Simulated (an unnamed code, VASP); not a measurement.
**Two plane-wave programs on GaP**

```xyz
4
Lattice="3.7788 0.0000 0.0000 0.0000 5.3441 0.0000 0.0000 0.0000 3.8318" Properties=species:S:1:pos:R:3 pbc="T T T"
Ga    0.0000    0.0058    0.0000
Ga    1.8894    2.6778    1.9159
P     0.0000    1.3303    1.9159
P     1.8894    4.0023    0.0000
```

The cell was built by a generator and isn't the measured one.

Alike in both runs: functional LDA; k mesh 8 × 6 × 8; occupations gaussian, width 0.02 eV; no spin polarisation.

The unnamed code relaxed the structure, and its values are those at the end. VASP's run is a single point on that final structure, the one shown.

```csv
,VASP,unnamed code
version,VASP 6.6.1,unnamed code
potentials or method,"VASP PAW LDA potentials, release 64 (Ga_d, P)","scalar-relativistic, plane waves, PAW"
plane-wave cutoff (eV),520,420
valence electrons in the cell,36,36
```

The unnamed code gave:

* gap on the k mesh at the Fermi level (eV): 1.26
* least direct gap on the mesh (eV): 1.27
* pressure (GPa): 1.2

**Question.** Estimate VASP's values.

**Answer.** gap on the k mesh at the Fermi level (eV): 1.26; least direct gap on the mesh (eV): 1.27; pressure (GPa): 1.3.

A k mesh can miss the band edges. A hybrid or GW would open this gap; LDA tends to underestimate it.

Run times:

|  | unnamed code | VASP |
| --- | --- | --- |
| wall time | 22 s | not given |
| run on | 4 threads | 1 core |
| processor | Intel Xeon at 2.7 GHz | Intel Xeon 6975P-C (Granite Rapids) |
| launch command | `dft run input.yaml --threads 4 --pin off --max-ram 8192MiB --backend cpu --events-out ev --progress --plain --runs-dir out` | `mpirun -np 1 vasp_std > vasp.out` |

Each run was timed once on a host shared with other jobs, which can slow it. The unnamed code's time covers its whole relaxation, of 4 steps. The unnamed code was a development build.
